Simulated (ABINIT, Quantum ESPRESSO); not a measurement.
Given: the input of a run of Quantum ESPRESSO 7.5 on TiTe. Atoms were shifted at random by some hundredths of an Å from the given cell, which wasn't relaxed again for these runs. The cell comes from a database or a generator and needn't be the stable form of this composition.

File pw.in:

```
&CONTROL
  calculation = 'scf'
  prefix = 'pwscf'
  outdir = './tmp'
  pseudo_dir = './pseudo'
  tprnfor = .true.
  tstress = .true.
  disk_io = 'nowf'
/
&SYSTEM
  ibrav = 0
  nat = 2
  ntyp = 2
  ecutwfc = 55
  ecutrho = 440
  nbnd = 15
  occupations = 'smearing'
  smearing = 'fd'
  degauss = 0.00367493
/
&ELECTRONS
  conv_thr = 4d-10
  electron_maxstep = 120
  mixing_beta = 0.5
/
ATOMIC_SPECIES
Ti    47.8670 ti_pbe_v1.4.uspp.F.UPF
Te   127.6000 Te_pbe_v1.uspp.F.UPF
CELL_PARAMETERS angstrom
   0.0000000000    3.0500668100    3.0500668100
   3.0500668100    0.0000000000    3.0500668100
   3.0500668100    3.0500668100    0.0000000000
ATOMIC_POSITIONS crystal
Ti     0.5039750000    0.4928470000    0.4999650000
Te     0.0039930000    0.0060880000    0.0002550000
K_POINTS automatic
8 8 8 0 0 0
```

Potentials or basis: SSSP 1.3 efficiency PBE.

Run with:

```bash
$ OMP_NUM_THREADS=1 pw.x -in pw.in > pw.out
```

Problem. Set up the same calculation for ABINIT 10.8.3 (patched build). Potentials or basis there: JTH PAW PBE v2.0, cutoff 408 eV.

Solution. As run (cutoffs and basis follow the program's own potentials, and thresholds, step limits or extra output files can differ):

File run.abi:

```
# Pseudopotentials
pp_dirpath "./"
pseudos "Ti.GGA_PBE-JTH.xml, Te.GGA_PBE-JTH.xml"

# Structure
acell 4.3134458488 4.3134458488 4.3134458488 Angstrom
rprim
     0.0000000000     0.7071067812     0.7071067812
     0.7071067812     0.0000000000     0.7071067812
     0.7071067812     0.7071067812     0.0000000000
ntypat 2
znucl 22 52
natom 2
typat 1 2
xred
     0.5039750000     0.4928470000     0.4999650000
     0.0039930000     0.0060880000     0.0002550000
chkprim 0
chksymtnons 0
tolsym 1.0e-6

# Plane-wave basis
ecut 15.0
pawecutdg 30.0
pawxcdev 0

# k points
kptopt 1
ngkpt 8 8 8
nshiftk 1
shiftk 0.0 0.0 0.0

# Exchange and correlation
ixc 11

# Bands and occupations
nband 13
occopt 3
tsmear 0.05 eV

# SCF cycle
nstep 100
tolvrs 1.0e-9

# Output
iomode 3
prtwf 0
prtden 0
prteig 0
prtebands 0
enunit 2
```

Potentials or basis: JTH PAW PBE v2.0.

Launch:

```console
$ abinit run.abi > log 2>&1
```

Both were run:

|  | Quantum ESPRESSO | ABINIT |
| --- | --- | --- |
| Pressure | -10.7 GPa | -10.5 GPa |
| Energy over the undisturbed cell | -0.3 meV/atom | -0.3 meV/atom |

The undisturbed cell isn't at this level's minimum, so the move can lower the energy.

The cell lies far from this level's equilibrium.

Pressure is positive in compression.

Wall times with 2 atoms in the input: PBE single point in Quantum ESPRESSO, 3 min, on one thread of Arm Neoverse V1. Time covers all that its run computed. The hosts were shared with other jobs, which can slow a run.
